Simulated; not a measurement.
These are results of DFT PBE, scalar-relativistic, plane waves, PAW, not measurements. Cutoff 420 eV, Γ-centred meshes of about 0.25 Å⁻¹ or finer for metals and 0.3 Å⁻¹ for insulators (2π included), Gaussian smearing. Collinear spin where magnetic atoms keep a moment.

All energies are static (0 K, no zero-point motion).

Two relaxed structures of MnH4:

1. (ferromagnetic moments up to 1.1 μB)

```cif
data_structure
_symmetry_space_group_name_H-M 'Cmmm'
_symmetry_Int_Tables_number 65
_cell_length_a 2.6422
_cell_length_b 4.3626
_cell_length_c 6.3246
_cell_angle_alpha 90.000
_cell_angle_beta 90.000
_cell_angle_gamma 90.000
_cell_volume 72.90
loop_
_atom_site_label
_atom_site_type_symbol
_atom_site_symmetry_multiplicity
_atom_site_Wyckoff_symbol
_atom_site_fract_x
_atom_site_fract_y
_atom_site_fract_z
_atom_site_occupancy
Mn1 Mn 2 a 0.00000 0.00000 0.00000 1
H1 H 8 o 0.16664 0.00000 0.74654 1
```

2. (ferromagnetic moments up to 1.5 μB)

```cif
data_structure
_symmetry_space_group_name_H-M 'P4/mmm'
_symmetry_Int_Tables_number 123
_cell_length_a 2.6412
_cell_length_b 2.6412
_cell_length_c 5.3328
_cell_angle_alpha 90.000
_cell_angle_beta 90.000
_cell_angle_gamma 90.000
_cell_volume 37.20
loop_
_atom_site_label
_atom_site_type_symbol
_atom_site_symmetry_multiplicity
_atom_site_Wyckoff_symbol
_atom_site_fract_x
_atom_site_fract_y
_atom_site_fract_z
_atom_site_occupancy
Mn1 Mn 1 c 0.50000 0.50000 0.00000 1
H1 H 4 i 0.50000 0.00000 0.80068 1
```

Task: Which form is favoured at zero pressure, and by what margin per atom?

Result: Cell 2 is lower, by 103 meV/atom. Cell 1 has space group Cmmm (No. 65), 7.3 Å³/atom and no gap on its mesh; cell 2 has space group P4/mmm (No. 123), 7.4 Å³/atom and no gap. Counting H atoms around Mn (those within 1.25 times the shortest such distance or 1.15 times the sum of covalent radii), cell 1 has Mn 4 and cell 2 has Mn 8. Cell 1 holds H–H pairs (shortest 0.88 Å); in cell 2 the shortest H–H distance is 1.87 Å. Even the lower one lies +0.22 eV/atom against the reference forms of the elements (uncorrected), so neither is stable at this level. Both come from trial cells of a structure search, whose lowest cell (C2/m, 9.9 Å³/atom) lies 151 meV/atom below the lower of the two.

Weakly bound directions are ill-defined at this level, which has no dispersion term (Cmmm, P4/mmm), and this can change margins and order among such cells. With hydrogen, zero-point motion can shift such differences by 10 meV/atom or more. The magnetic state reached may not be the lowest. Cells relaxed within their symmetry can be saddle points. Some candidate types were left out of the draw beforehand, so a known form may be missing.

Time and hardware: 3 of the runs behind this (PBE cell relaxation; inputs of 5 atoms) needed 28 s to 2.7 min of wall time each, on one thread of Intel Xeon Platinum 8488C (Sapphire Rapids). Launch command: `dft run input.yaml --threads 1 --pin off --max-ram 2560MiB --backend cpu --events-out ev --progress --plain --runs-dir out`. The hosts were shared, and the program was a development build.
